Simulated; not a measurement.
Level of theory: DFT PBE, scalar-relativistic, plane waves, PAW. All cells share a 420 eV cutoff and Γ-centred k meshes spaced at most about 0.3 Å⁻¹ (about 0.25 or finer for metals, 2π included). No spin polarisation in the final relaxations.

All energies are static (0 K, no zero-point motion).

Two forms of Be3GeF2 were relaxed alike.

1.

```yaml
crystal:
  lattice:
    - [3.12487, 0.00000, 0.00000]
    - [0.00000, 3.12487, 0.00000]
    - [0.00000, 0.00000, 10.63829]
  atoms:
    - { symbol: Be, position: [0.00000, 0.50000, 0.50000] }
    - { symbol: Be, position: [0.50000, 0.00000, 0.50000] }
    - { symbol: Be, position: [0.50000, 0.50000, 0.00000] }
    - { symbol: Ge, position: [0.00000, 0.00000, 0.00000] }
    - { symbol: F, position: [0.50000, 0.50000, 0.60647] }
    - { symbol: F, position: [0.50000, 0.50000, 0.39353] }
```

2.

```yaml
crystal:
  lattice:
    - [4.06609, 0.00000, 0.00000]
    - [-2.03305, 3.52134, 0.00000]
    - [0.00000, 0.00000, 4.90421]
  atoms:
    - { symbol: Be, position: [0.33333, 0.66667, 0.41033] }
    - { symbol: Be, position: [0.66667, 0.33333, 0.58967] }
    - { symbol: Be, position: [0.00000, 0.00000, 0.50000] }
    - { symbol: Ge, position: [0.00000, 0.00000, 0.00000] }
    - { symbol: F, position: [0.33333, 0.66667, 0.08973] }
    - { symbol: F, position: [0.66667, 0.33333, 0.91027] }
```

Question: Which is lower in energy, and by how much?

Answer: Cell 2 is lower, by 214 meV/atom. Cell 1 has space group P4/mmm (No. 123), 17.3 Å³/atom and no gap on its mesh; cell 2 has space group P-3m1 (No. 164), 11.7 Å³/atom and no gap. The shortest distance is 1.93 Å (Be–F) in cell 1 and 1.57 Å (Be–F) in cell 2. In cell 1, around Be on a site of symmetry mmm lie 4 F at 1.93 Å and 4 Be at 2.21 Å; Ge is surrounded by 4 Be at 2.21 Å; F is surrounded by 4 Be at 1.93 Å and 1 F at 2.27 Å; 1 more site not described. In cell 2, around Be on a site of symmetry 3m lie 1 F at 1.57 Å and 6 Be at 2.39–2.51 Å; Ge has 6 F at 2.39 Å and 2 Be at 2.45 Å; F has 1 Be at 1.57 Å and 3 Ge at 2.39 Å; 1 more site not described. Both come from invented guesses.

Weakly bound directions are ill-defined at this level, which has no dispersion term (P4/mmm), and this can change margins and order among such cells. Cells relaxed within their symmetry can be saddle points.

Of two of the runs behind this (PBE cell relaxation; inputs of 6 atoms), the shorter took 50 s of wall time and the longer 3 min, on one thread of Arm Neoverse N1. Launch command: `dft run input.yaml --threads 1 --pin off --max-ram 2560MiB --backend cpu --events-out ev --progress --plain --runs-dir out`. The hosts were shared, so the times are rough. The program was a development build.
